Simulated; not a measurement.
Level of theory: DFT PBE, scalar-relativistic, plane waves, PAW. Cutoff 420 eV, Γ-centred meshes of about 0.25 Å⁻¹ or finer for metals and 0.3 Å⁻¹ for insulators (2π included), Gaussian smearing. No spin polarisation.

This relaxed SnBr₃ cell comes from a structure search over trial cells.

```cif
data_structure
_symmetry_space_group_name_H-M 'R3:H'
_symmetry_Int_Tables_number 146
_cell_length_a 7.3402
_cell_length_b 7.3402
_cell_length_c 20.7820
_cell_angle_alpha 90.000
_cell_angle_beta 90.000
_cell_angle_gamma 120.000
_cell_volume 969.69
loop_
_atom_site_label
_atom_site_type_symbol
_atom_site_symmetry_multiplicity
_atom_site_Wyckoff_symbol
_atom_site_fract_x
_atom_site_fract_y
_atom_site_fract_z
_atom_site_occupancy
Sn1 Sn 3 a 0.66667 0.33333 0.16664 1
Sn2 Sn 3 a 0.00000 0.00000 0.16058 1
Br1 Br 9 b 0.97645 0.36557 0.09415 1
Br2 Br 9 b 0.35403 0.28975 0.24399 1
```

Task: Does it survive phonon and random-displacement tests?

Result: As far as tested, yes. The phonons at Γ show no imaginary mode. After random moves of the atoms it relaxes back. Other q points weren't tested. The optical modes at Γ run from 19 to 198 cm⁻¹ without the long-range field that lifts LO modes in polar insulators. Sn on its first site has 6 Br at 2.64–2.69 Å; Sn on its second site has 6 Br at 2.96–3.10 Å; around Br on its first site lie 1 Sn at 2.64 Å and 1 Sn at 3.10 Å; Br on its second site is surrounded by 1 Sn at 2.69 Å and 1 Sn at 2.96 Å.

No dispersion correction is applied, so the spacing and binding between layers, chains or molecules are poorly described.

Wall times, where recorded: PBE cell relaxation (8 atoms), 15 min on one thread; PBE phonon run, 37 min on 3 threads. They ran on Intel Xeon at 2.5 GHz (Skylake/Cascade Lake). Launch command of the longer: `dft run input.yaml --threads 3 --pin off --max-ram 7680MiB --backend cpu --events-out ev --progress --plain --runs-dir out`. The times give a sense of scale, and aren't a controlled comparison. The hosts were shared, and the program was a development build.
